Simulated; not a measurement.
All numbers below come from DFT PBE, scalar-relativistic, plane waves, PAW. Cutoff 420 eV, Γ-centred meshes of about 0.25 Å⁻¹ or finer for metals and 0.3 Å⁻¹ for insulators (2π included), Gaussian smearing. These runs have no spin polarisation.

A search over trial structures of RuRh3N4 gave this relaxed cell.

```
CELL_PARAMETERS angstrom
4.51835 0.00000 0.00000
0.04030 4.54229 0.00000
1.95546 1.98059 4.56362
ATOMIC_POSITIONS crystal
Ru 0.02062 0.03955 0.98472
Rh 0.47786 0.44543 0.03530
Rh 0.29483 0.74212 0.46963
Rh 0.67833 0.24828 0.51287
N 0.08200 0.11458 0.29081
N 0.69183 0.67038 0.19428
N 0.36663 0.84526 0.78006
N 0.88790 0.39441 0.73234
```

Q: Is this structure dynamically stable?

A: As far as tested, yes. The phonons at Γ show no imaginary mode. (Phonon run: 8×8×8 k mesh, Gaussian smearing of 0.10 eV.) After random moves of the atoms it relaxes back. Other q points weren't tested. The optical modes at Γ run from 95 to 636 cm⁻¹. Ru is surrounded by 4 N at 1.90–1.97 Å and 8 Rh at 2.93–3.27 Å; Rh on its first site has 4 N at 1.99–2.05 Å, 5 Rh at 2.85–3.23 Å and 2 Ru at 2.93–3.05 Å; Rh on its second site has 4 N at 1.98–2.09 Å, 5 Rh at 2.82–3.23 Å and 3 Ru at 3.13–3.25 Å; around N on its first site lie 1 Ru at 1.90 Å and 3 Rh at 2.01–2.03 Å; 4 more sites not described.

Phonons of metals hang on the k mesh and the smearing.

Wall time of the runs, where recorded: PBE phonon run, 11 min on 3 threads; PBE cell relaxation (8 atoms), 12 min on one thread. They ran on Intel Xeon 6975P-C (Granite Rapids). Launch command of the longer: `dft run input.yaml --threads 1 --pin off --max-ram 2560MiB --backend cpu --events-out ev --progress --plain --runs-dir out`. This isn't a like-for-like benchmark. The hosts were shared, so the times are rough. The program was a development build.
